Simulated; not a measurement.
**Could SiAgP exist in this structure?**

Plane-wave DFT with scalar-relativistic PAW potentials. The crystal relaxes under PBE to R3m with a = 3.500 Å, c = 17.827 Å, 21.02 Å³/atom. No spin polarisation. The structure is a made-up candidate, not known to be the stable one.

```xyz
3
Lattice="1.7501 1.0104 5.9425 -1.7501 1.0104 5.9425 0.0000 -2.0209 5.9425" Properties=species:S:1:pos:R:3 pbc="T T T"
Si    0.0000    0.0000   12.9709
Ag    0.0000    0.0000   15.4031
P     0.0000    0.0000    0.0198
```

Question: Test it against the elements, against displacements at the zone centre and against strain.

Answer:
- Energy over the elements: -0.069 eV/atom (PBE, standard states in the same functional, gases uncorrected)
- Optical modes at Γ: all 6 real, 83 to 512 cm⁻¹ (PBE, without the LO-TO term)
- Least eigenvalue of the elastic tensor: 11 GPa (PBE)

It passes all three tests. So it is a local minimum against everything tried and bound against the elements. Modes at other wave vectors, other structures and decomposition into other compounds weren't tested here.

Time and hardware: 6 timed runs behind this took 1.4 s to 20 min of wall time each (median 18 s), on one thread (processor not recorded). Of these: PBE cell relaxation (3 atoms), 30 s; PBE elastic-constant run (3 atoms), 6.5 min; PBE phonon run, 20 min. Each time covers all that its run computed. The program was a development build.
